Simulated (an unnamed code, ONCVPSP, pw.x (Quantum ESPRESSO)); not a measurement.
# radium (Ra): does the ONCV potential hold in the solid?

```json
{"Element": "radium (Ra)", "Generator": "ONCVPSP 4.0.1.1 (patched build)", "Type": "optimised norm-conserving Vanderbilt (ONCV)", "Functional": "PBE", "Relativity": "scalar-relativistic", "Frozen core": "[Xe] 4f14 5d10", "Valence charge": "10", "Reference configuration": "6s2 6p6 7s2", "Partial waves": "6s+7s: rc 3.05 bohr, ncon 4, nbas 7, qcut 3.2 1/bohr, 2 projectors; 6p: rc 2.75 bohr, ncon 4, nbas 7, qcut 6.2 1/bohr, 2 projectors, debl 2.5 Ha; d scattering state at 0.21 Ha: rc 2.55 bohr, ncon 3, nbas 6, qcut 3.7 1/bohr, 2 projectors, debl 3.9 Ha", "Local potential": "polynomial inside 1.85 bohr (lpopt 5, dvloc0 6 Ha)", "Core correction": "Teter function, fcfact 3, rcfact 1.15"}
```

In the d channel the program set the typed energies aside and used 0.050, 3.950 Ha.

Atomic tests: cutoffs needed: 10 Ha and 13 Ha (the cutoffs (Ha) at which the residual kinetic energy of the hardest occupied pseudo-wave falls to 1 and 0.1 mHa per electron); ghost test: no bound ghost flagged; no localised positive-energy state flagged; largest excitation error: -7.0 meV (all-electron minus pseudo) for 6s2 6p6 7s0, out of 4 test configurations.

Crystal test: bcc Ra in pw.x 7.5, no spin, 9³ k-points, Fermi–Dirac smearing 0.01 Ry, cutoffs 50/200 Ry. The reference is all-electron LAPW (unnamed code) with the same functional, mesh and smearing; V0 and B0 come from Birch–Murnaghan fits to the pressures at five volumes. Errors are pseudo minus all-electron; Δ is the rms difference of the E(V) curves that follow from these fits, minima aligned, over ±6 % about the mean V0. Mesh and smearing are coarse, so the numbers serve the comparison and aren't converged zero-temperature values; the lattice is a test structure that the element need not adopt.

| V (Å³/atom) | P all-electron (GPa) | P pseudo (GPa) |
| --- | --- | --- |
| 64.820 | 0.81 | 0.87 |
| 66.526 | 0.56 | 0.61 |
| 68.232 | 0.34 | 0.38 |
| 69.938 | 0.13 | 0.17 |
| 71.644 | -0.05 | -0.02 |

All-electron: a0 = 5.221 Å (V0 = 71.15 Å³/atom), B0 = 7.5 GPa.

Pseudopotential: mean pressure error (GPa): +0.04; a0 (Å): 5.228; a0 error (%): +0.15; B0 error (%): +0.4; Δ (meV/atom): 0.5.

**Question.** At the middle volume, how do free energy and pressure move when the wave cutoff is lowered (ecutrho kept at four times it)?

**Answer.**

```csv
cutoff (Ry),shift of F (meV/atom),shift of P (GPa)
22,+89.4,-1.31
30,+2.1,-0.04
40,+0.1,-0.00
```

The run at the middle volume (35 k-points, 7 iterations) took about 25 s on one core of a shared host (Neoverse-N1, 64 threads, 124 GiB, load 49).
